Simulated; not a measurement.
**Si4Ni3Pt: a bulk modulus from differences**

It was reached by relaxing an invented guess, and it needn't be the stable form of this composition.

These are results of DFT PBE, scalar-relativistic, plane waves, PAW, not measurements. The final run on the 8-atom cell used 420 eV, a Γ-centred 8×8×8 mesh, 0.10 eV smearing and no spin polarisation.

```yaml
crystal:
  lattice:
    - [4.57591, 0.00000, 0.00000]
    - [0.00000, 4.57591, 0.00000]
    - [0.00000, 0.00000, 4.81892]
  atoms:
    - { symbol: Si, position: [0.00000, 0.50000, 0.84865] }
    - { symbol: Si, position: [0.50000, 0.00000, 0.84865] }
    - { symbol: Si, position: [0.00000, 0.00000, 0.16558] }
    - { symbol: Si, position: [0.50000, 0.50000, 0.15392] }
    - { symbol: Ni, position: [0.00000, 0.50000, 0.33213] }
    - { symbol: Ni, position: [0.50000, 0.00000, 0.33213] }
    - { symbol: Ni, position: [0.50000, 0.50000, 0.65973] }
    - { symbol: Pt, position: [0.00000, 0.00000, 0.65917] }
```

The cell was set to several volumes, with shape and atoms relaxed at each where symmetry leaves them free. Pressure is positive in compression, and energies count from the lowest row. No row has a gap on its mesh.

```tsv
row	V (Å³/atom)	P (GPa)	ΔE (meV/atom)
1	11.099	29.42	122.9
2	11.478	20.05	64.8
3	11.856	?	?
4	12.235	5.57	6.4
5	12.613	0.00	0.0
6	12.991	-4.66	5.7
7	13.370	-8.56	21.5
8	13.874	-12.75	55.5
```

Question: Find B = −V·ΔP/ΔV from rows 4 and 6 and from rows 1 and 2, and from the two its slope B′ and its value B0 at zero pressure.

Answer: Rows 4 and 6 give −(12.235 + 12.991)/2 × (-4.66 − (5.57))/(12.991 − 12.235) = 170.7 GPa at a mean pressure of 0.46 GPa. Rows 1 and 2 give −(11.099 + 11.478)/2 × (20.05 − (29.42))/(11.478 − 11.099) = 279.1 GPa at a mean pressure of 24.73 GPa. So B′ = (279.1 − 170.7)/(24.73 − (0.46)) = 4.47 and B0 = 170.7 − 4.47 × (0.46) = 168.6 GPa. A third-order Birch–Murnaghan fit to all the energies gives B0 = 169.4 GPa and B′ = 4.8.

Question: Estimate the pressure and energy of row 3.

Answer: From row 5, V0 = 12.613 × (1 + (0.00)/168.6) = 12.613 Å³/atom. Murnaghan's form P = (B0/B′)·[(V0/V)^B′ − 1] gives (168.6/4.47) × [(12.613/11.856)^4.47 − 1] = 12.02 GPa; the computed pressure is 12.19 GPa, so the estimate is off by -0.17 GPa. The work of compression from row 4, with the mean of the two pressures, gives ΔE = 6.4 + (12.02 + 5.57)/2 × (12.235 − 11.856)/160.2 × 1000 = 27.2 meV/atom (1 eV/Å³ = 160.2 GPa); the computed value is 27.1 meV/atom.

These runs have no spin–orbit coupling, which can matter for Pt. Trial moments died out on the coarse mesh, so the last step has no spin; another magnetic start might hold. All volumes keep the k mesh of the relaxed cell. A later test with randomly moved atoms came back to the same energy, though modes that don't fit the test's cell weren't probed.

Wall-clock times with 8 atoms in the input, where recorded: PBE single point, 31 s; PBE fixed-volume relaxation (7 runs), 41 to 78 s each; PBE cell relaxation, 71 s. They ran on 4 threads of Intel Xeon at 2.7 GHz. Launch command: `dft run input.yaml --threads 4 --pin off --max-ram 8192MiB --backend cpu --events-out ev --progress --plain --runs-dir out`. The times give a sense of scale, and aren't a controlled comparison. The hosts were shared, and the program was a development build.
